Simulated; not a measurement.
Level of theory: DFT PBE, scalar-relativistic, plane waves, PAW. Settings: cutoff 420 eV, Γ-centred meshes spaced at most about 0.3 Å⁻¹, and about 0.25 Å⁻¹ or finer for metals (2π included), Gaussian smearing. No spin polarisation.

Each guess is relaxed in cell and atoms at zero pressure, on a coarse mesh first where it starts far from rest and then on a converged one. The steps can't lower the symmetry of the start, but it can rise. Energies are static (0 K, no zero-point motion).

Two unrelaxed guesses for HfZr2Si3:

A.

```yaml
crystal:
  lattice:
    - [5.97550, 0.00000, 0.00000]
    - [-2.98775, 5.17494, 0.00000]
    - [0.00000, 0.00000, 3.12613]
  atoms:
    - { symbol: Zr, position: [0.66667, 0.33333, 0.50000] }
    - { symbol: Zr, position: [0.33333, 0.66667, 0.50000] }
    - { symbol: Hf, position: [0.00000, 0.00000, 0.50000] }
    - { symbol: Si, position: [0.50000, 0.50000, 0.00000] }
    - { symbol: Si, position: [0.50000, 0.00000, 0.00000] }
    - { symbol: Si, position: [0.00000, 0.50000, 0.00000] }
```

B.

```yaml
crystal:
  lattice:
    - [5.43480, 0.00000, 0.00000]
    - [-2.71740, 4.70668, 0.00000]
    - [0.00000, 0.00000, 3.81090]
  atoms:
    - { symbol: Zr, position: [0.33333, 0.66667, 0.00000] }
    - { symbol: Zr, position: [0.66667, 0.33333, 0.00000] }
    - { symbol: Hf, position: [0.00000, 0.00000, 0.00000] }
    - { symbol: Si, position: [0.50000, 0.00000, 0.50000] }
    - { symbol: Si, position: [0.00000, 0.50000, 0.50000] }
    - { symbol: Si, position: [0.50000, 0.50000, 0.50000] }
```

Task: Where do they end, and which end is lower?

Result: Both fall into one structure. A: P6/mmm at 16.1 Å³/atom → P6/mmm at 19.1 Å³/atom; B: P6/mmm at 16.2 Å³/atom → P6/mmm at 19.1 Å³/atom. Conventional cell: a = 5.410 Å, c = 4.521 Å. Zr has 6 Si at 2.75 Å, 3 Hf at 3.12 Å and 3 Zr at 3.12 Å; around Hf lie 6 Zr at 3.12 Å and 12 Si at 3.52 Å; Si is surrounded by 4 Si at 2.70 Å, 4 Zr at 2.75 Å and 4 Hf at 3.52 Å.

Space group P6/mmm (No. 191). a = 5.410 Å, b = 5.410 Å, c = 4.521 Å, α = 90.00°, β = 90.00°, γ = 120.00°
```tsv
atom	site	symmetry	x	y	z
Zr	2c	-6m2	0.3333	0.6667	0.0000
Hf	1a	6/mmm	0.0000	0.0000	0.0000
Si	3g	mmm	0.5000	0.0000	0.5000
```

Ends held by symmetry can be saddle points. This end isn't the lowest form computed: that has space group P6/mmm (No. 191) and lies 36 meV/atom below it. Spin–orbit coupling, which can matter for Hf, is left out. Some types were kept out of the candidates beforehand, so the set may lack a known form.
